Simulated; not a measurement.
# Ca3SnN: the cost of one run

Program: the Python package of the program. Level of theory: DFT PBE, plane waves, PAW. These are calculated values, not measurements.

## 1. The system

The structure is cubic, space group Pm-3m (No. 221). The conventional cell has a = 5.897 Å, b = 5.897 Å, c = 5.897 Å, α = 90.00°, β = 90.00°, γ = 90.00°. Ca (site symmetry 4/mmm) is surrounded by 2 Sn at 2.95 Å and 8 Ca at 4.17 Å and 4 N at 4.17 Å. Sn (site symmetry m-3m) is surrounded by 6 Ca at 2.95 Å. N (site symmetry m-3m) is surrounded by 12 Ca at 4.17 Å.

ca3snn.cif, read by the script:

```cif
data_Ca3SnN
_cell_length_a 5.896994
_cell_length_b 5.896994
_cell_length_c 5.896994
_cell_angle_alpha 90.00000
_cell_angle_beta 90.00000
_cell_angle_gamma 90.00000
_symmetry_space_group_name_H-M 'P 1'
_symmetry_Int_Tables_number 1
loop_
_symmetry_equiv_pos_as_xyz
'x, y, z'
loop_
_atom_site_label
_atom_site_type_symbol
_atom_site_fract_x
_atom_site_fract_y
_atom_site_fract_z
Ca1 Ca    0.500000    0.000000    0.000000
Ca2 Ca    0.000000    0.500000    0.000000
Ca3 Ca    0.000000    0.000000    0.500000
Sn4 Sn    0.000000    0.000000    0.000000
N5 N    0.500000    0.500000    0.500000
```

## 2. The code

Input file ecut_ca3snn.py:

```python
"""Cutoff test for Ca3SnN."""

import dft as az
from ase.io import read
import matplotlib.pyplot as plt

XC = "PBE"
MESH = (4, 4, 4)
SMEARING = "fermi_dirac"


def main() -> None:
    atoms = read("ca3snn.cif")
    system = az.Crystal.from_ase(atoms)

    calculation = system.calculation().functional(XC).kpoints(*MESH).occupations(SMEARING).stress()

    rows = []
    for value in [250, 350, 450, 550, 650, 750]:
        rep = calculation.basis(value).run().report
        rows.append((value, rep["free_energy_ev"] / len(rep["lattice"]["sites"]), rep["n_iterations"], sum(rep["stress_gpa"][i][i] for i in range(3)) / 3, rep["n_pw"]))

    print(" cutoff (eV)   F/atom (eV)    iterations       P (GPa)   plane waves")
    for row in rows:
        print(f"{str(row[0]):>12s}  {row[1]:12.5f}  {row[2]:12d}  {row[3]:12.3f}  {row[4]:12d}")

    # the last row is the reference
    for row in rows[:-1]:
        shift = 1000 * (row[1] - rows[-1][1])
        print(f"{row[0]}: {shift:+.2f} meV/atom" + ("  (within 1 meV)" if abs(shift) < 1 else ""))
    plt.figure(figsize=(4.5, 3))
    plt.plot([str(row[0]) for row in rows], [1000 * (row[1] - rows[-1][1]) for row in rows], "o-")
    plt.xlabel("cutoff (eV)")
    plt.ylabel("F - F(last) (meV/atom)")
    plt.tight_layout()
    plt.savefig("ecut.png", dpi=100)


if __name__ == "__main__":
    main()
```

## 3. Running it

The run is started by

```bash
$ python ecut_ca3snn.py
```

What time and memory should one allow on 1 thread of Arm Neoverse V2, shared host?

About 26 s, with a peak of 0.71 GiB.
